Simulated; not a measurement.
## Energy ranking of AlGa3Sb2 structures

These are results of an electronic-structure code, DFT PBE, scalar-relativistic, plane waves, PAW, not measurements. Settings: cutoff 420 eV, Γ-centred meshes spaced at most about 0.3 Å⁻¹, and about 0.25 Å⁻¹ or finer for metals (2π included), Gaussian smearing. No spin polarisation.

Energies over the elements count from the elements' standard structures at the same level, with no fitted energy shifts.

All energies are static (0 K, no zero-point motion). The comparison covers the computed candidates alone. The k mesh leaves some 4 meV/atom of noise in the energy of each metallic cell. These runs have no spin–orbit coupling, which can matter for Sb.

Invented guesses were relaxed alike, and ends that match in structure were merged. ΔE counts from the first row. Coordination counts Sb atoms around Al and Ga (those within 1.25 times the shortest such distance or 1.15 times the sum of covalent radii; the shortest distance is added where it is long for a bond; a slash parts the counts of unlike sites). The ends were matched against large subsets of the Crystallography Open Database and the Materials Project, so a missing match doesn't prove that a structure is unreported.

| # | reached from | type and space group | atoms | Å³/atom | coordination | ΔE (meV/atom) | gap on mesh (eV) | in databases |
| --- | --- | --- | --- | --- | --- | --- | --- | --- |
| 1 | Sr2AlIn3 type (P3m1) | P3m1 (No. 156) | 6 | 23.6 | Al 3, Ga 3 | 0 | 0.00 | no match |
| 2 | a cell proposed by chemical analogy | P-3m1 (No. 164) | 6 | 23.0 | Al 6, Ga 3/6 from 3.9 Å | 8 | 0.00 | no match |
| 3 | Dy2CuAg3 type (P4mm) | P4mm (No. 99) | 6 | 23.5 | Al 5, Ga 1/5 | 10 | 0.00 | no match |
| 4 | MnHg2S3 type (P3m1) | P3m1 (No. 156) | 6 | 28.9 | Al 6 from 4.3 Å, Ga 1/3/4 | 17 | 0.00 | no match |
| 5 | a cell proposed by chemical analogy | Ibam (No. 72) | 12 | 25.0 | Al 4, Ga 4 from 3.2 Å/1+4 | 43 | 0.00 | no match |
| 6 | random cell | Cmm2 (No. 35) | 6 | 25.3 | Al 2, Ga 2 from 3.1 Å/2+2 | 92 | 0.00 | no match |

The lowest: Space group P3m1 (No. 156), trigonal, a = 4.121 Å, c = 9.629 Å. Al has 3 Sb at 2.80 Å, 3 Ga at 2.86 Å and 1 Ga at 3.21 Å; Ga on its first site has 3 Al at 2.86 Å, 3 Sb at 2.89 Å and 1 Ga at 3.25 Å; Ga on its second site has 3 Ga at 2.86 Å, 3 Sb at 2.87 Å and 1 Ga at 3.25 Å; around Ga on its third site lie 3 Ga at 2.86 Å, 3 Sb at 2.94 Å and 1 Al at 3.21 Å; Sb on its first site has 3 Al at 2.80 Å and 3 Ga at 2.94 Å; 1 more site not described. Its energy over the elements is +0.05 eV/atom. It can't be a ground state, since the elements alone are lower. An observed structure of this formula, if there is one, may be missing.

```cif
data_structure
_symmetry_space_group_name_H-M 'P3m1'
_symmetry_Int_Tables_number 156
_cell_length_a 4.1205
_cell_length_b 4.1205
_cell_length_c 9.6288
_cell_angle_alpha 90.000
_cell_angle_beta 90.000
_cell_angle_gamma 120.000
_cell_volume 141.58
loop_
_atom_site_label
_atom_site_type_symbol
_atom_site_symmetry_multiplicity
_atom_site_Wyckoff_symbol
_atom_site_fract_x
_atom_site_fract_y
_atom_site_fract_z
_atom_site_occupancy
Al1 Al 1 b 0.33333 0.66667 0.58602 1
Ga1 Ga 1 c 0.66667 0.33333 0.42082 1
Ga2 Ga 1 c 0.66667 0.33333 0.08375 1
Ga3 Ga 1 b 0.33333 0.66667 0.91908 1
Sb1 Sb 1 a 0.00000 0.00000 0.74012 1
Sb2 Sb 1 a 0.00000 0.00000 0.25022 1
```

The second: Space group P-3m1 (No. 164), trigonal, a = 4.124 Å, c = 9.358 Å. Around Al lie 6 Sb at 2.89 Å; Ga on a site of symmetry 3m has 3 Ga at 2.77 Å and 3 Sb at 2.88 Å; Ga on a site of symmetry -3m is surrounded by 6 Ga at 2.77 Å; Sb has 3 Ga at 2.88 Å and 3 Al at 2.89 Å. Counting Sb atoms around Al and Ga, the first has Al 3, Ga 3 and the second has Al 6, Ga 3/6 from 3.9 Å. Cells relaxed within their symmetry can be saddle points.

Space group P-3m1 (No. 164). a = 4.124 Å, b = 4.124 Å, c = 9.358 Å, α = 90.00°, β = 90.00°, γ = 120.00°
```json
{"atom": "Al", "site": "1a", "symmetry": "-3m.", "x": "0.0000", "y": "0.0000", "z": "0.0000"}
{"atom": "Ga", "site": "2d", "symmetry": "3m.", "x": "0.6667", "y": "0.3333", "z": "0.3494"}
{"atom": "Ga", "site": "1b", "symmetry": "-3m.", "x": "0.0000", "y": "0.0000", "z": "0.5000"}
{"atom": "Sb", "site": "2d", "symmetry": "3m.", "x": "0.3333", "y": "0.6667", "z": "0.1759"}
```

Some candidate types were left out of the draw beforehand, so a known form may be missing.
